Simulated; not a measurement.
An ordered 4-atom cell of Cd2SeO on the zincblende lattice (P-4m2) at its r2SCAN geometry, run in a PAW code at 2 levels of theory. All values are calculated for a non-magnetic cell, which may be hypothetical.

The r2SCAN input:
```yaml
crystal:
  lattice:
    - [4.0169408488, 0.0, 0.0]
    - [0.0, 4.0169408488, 0.0]
    - [0.0, 0.0, 5.3610937569]
  atoms:
    - { symbol: O, position: [0.0, 0.0, 0.0] }
    - { symbol: Cd, position: [0.0, 0.5, 0.8125683674] }
    - { symbol: Se, position: [0.5, 0.5, 0.5] }
    - { symbol: Cd, position: [0.5, 0.0, 0.1874316326] }
kpoints:
  mp_grid: { grid: [6, 6, 6] }
  band_path:
    path:
      - [0.0, 0.0, 0.0]
      - [0.0, 0.5, 0.0]
      - [0.5, 0.5, 0.0]
      - [0.0, 0.0, 0.5]
      - [0.0, 0.5, 0.5]
      - [0.5, 0.5, 0.5]
      - [0.0, 0.0, 0.05]
    npoints: 1
hamiltonian:
  xc: r2scan
scf:
  occupations: { method: fermi_dirac, width: 0.02 }
  n_extra_bands: 5
output:
  forces: true
  stress: true
  eigenvalues: true
```

Main results, then, where recorded, the levels near the gap in eV from the Fermi energy (columns number the bands from 0), one row a point of the path (Γ, X, M, Z, R, A, Γ–Z (0.10)):
```
Crystal: 4 atoms, lattice volume = 86.506 Å³
Symmetry: 8 space group operations
Space group: P-4m2 (ITA 115)
```
```
Basis set: ecut = 500 eV, 2203 PW (Γ)
k-points: 40 of 216 (time reversal used)
SCF converged after 8 iterations
Free energy (F): -22583.948369 eV
Internal energy: -22583.947704 eV  (E = F + TS)
E sigma→0 (E₀):  -22583.948036 eV
Entropy (-TS):   -0.000665 eV (-0.166 meV/atom)
Fermi energy:    8.197071 eV
--- Forces (eV/Å), atoms counted from 1 ---
  atom   1  O       0.00000      0.00000      0.00000
  atom   2  Cd      0.00000      0.00000    -0.00872
  atom   3  Se      0.00000      0.00000      0.00000
  atom   4  Cd      0.00000      0.00000      0.00872
--- Stress (GPa, compression-positive) ---
       -0.001793       0.000000       0.000000
        0.000000      -0.001793       0.000000
        0.000000       0.000000      -0.090698
  P = ⅓ Tr σ = -0.0314 GPa (-0.314 kbar)
```
```tsv
band_27	band_28	band_29	band_30	band_31	band_32	band_33
-2.353	-0.318	-0.125	-0.026	-0.026	4.608	5.421
-2.041	-1.824	-1.753	-0.158	3.492	4.067	5.992
-2.268	-1.744	-1.744	-1.480	3.193	4.251	5.576
-2.002	-1.720	-0.322	-0.322	2.979	4.084	6.038
-1.746	-0.949	-0.893	-0.079	2.021	4.846	5.896
-2.621	-2.407	-2.145	-2.145	4.971	4.971	5.527
-2.345	-0.507	-0.032	-0.032	0.089	4.612	5.427
```

r2SCAN gives a gap of zero: filled and empty bands touch at Γ.

HSE06. Against the first input these blocks differ (the band path and keys that only write files left aside):
```yaml
kpoints:
  mp_grid: { grid: [4, 4, 4] }
hamiltonian:
  xc: hse06
```

```
Basis set: ecut = 420 eV, 1681 PW (Γ)
k-points: 18 of 64 (time reversal used)
Exchange kernel: α = 0.2500, screened, ω = 0.2079 Å⁻¹, Wigner–Seitz truncation, v(0) = 1038.8318 eV·Å³, q-mesh 4×4×4
hybrid outer 1: dexx = +2.709e-2 eV, tail = 1.11e-4 eV
hybrid outer 2: dexx = +9.950e-7 eV, tail = 5.32e-8 eV, Δε = 2.81e-3 eV, ΔF = 1.06e-2 eV/Å
hybrid outer 3: dexx = +1.071e-9 eV, tail = 1.04e-9 eV, Δε = 1.73e-4 eV, ΔF = 2.39e-4 eV/Å
hybrid SCF converged: 3 outer / 14 inner (+9 warm-up)
Free energy (F): -22554.500344 eV
Fermi energy:    8.045072 eV
--- Forces (eV/Å), atoms counted from 1 ---
  atom   1  O       0.00000      0.00000      0.00000
  atom   2  Cd      0.00000      0.00000    -0.11695
  atom   3  Se      0.00000      0.00000      0.00000
  atom   4  Cd      0.00000      0.00000      0.11695
--- Stress (GPa, compression-positive) ---
        0.364078       0.000000       0.000000
        0.000000       0.364078       0.000000
        0.000000       0.000000       0.070414
  P = ⅓ Tr σ = 0.2662 GPa (2.662 kbar)
```
```tsv
band_27	band_28	band_29	band_30	band_31	band_32	band_33
-2.856	-0.685	-0.212	-0.212	0.188	4.961	5.904
-2.389	-2.268	-2.264	-0.323	3.944	4.604	6.441
-2.914	-2.098	-2.098	-1.662	3.459	4.661	6.145
-2.529	-2.318	-0.496	-0.496	3.447	4.504	6.418
-2.261	-1.413	-1.152	-0.236	2.443	5.270	6.456
-3.047	-2.874	-2.534	-2.534	5.572	5.572	5.978
-2.848	-0.794	-0.218	-0.218	0.321	4.966	5.909
```

HSE06 gives a direct gap of 0.40 eV at Γ. The mean stress, +0.3 GPa, is small, and the program warns that its thresholds are loose for a hybrid's stress.

The hybrids run on coarser meshes, which limits their stresses and small splittings of levels.

Totals of different functionals can't be compared.

The runs are scalar-relativistic, without spin-orbit coupling.

The meshes of the hybrids are coarse, so their gaps aren't converged to the digits shown.

Time and hardware: 5 timed runs behind this (inputs of 4 atoms) took 6.4 to 66 s of wall time each (median 24 s), on 2 threads of Intel Xeon 6975P-C (Granite Rapids). For example: r2SCAN single point, 7.4 s; r2SCAN relaxation, 27 s; HSE06 single point, 66 s. Launch command: `dft run input.yaml --threads 2 --pin off --max-ram 2211MiB --backend cpu --events-out ev --progress --plain --runs-dir out`. Each time covers all that its run computed. The hosts were shared with other jobs. The program was a development build.
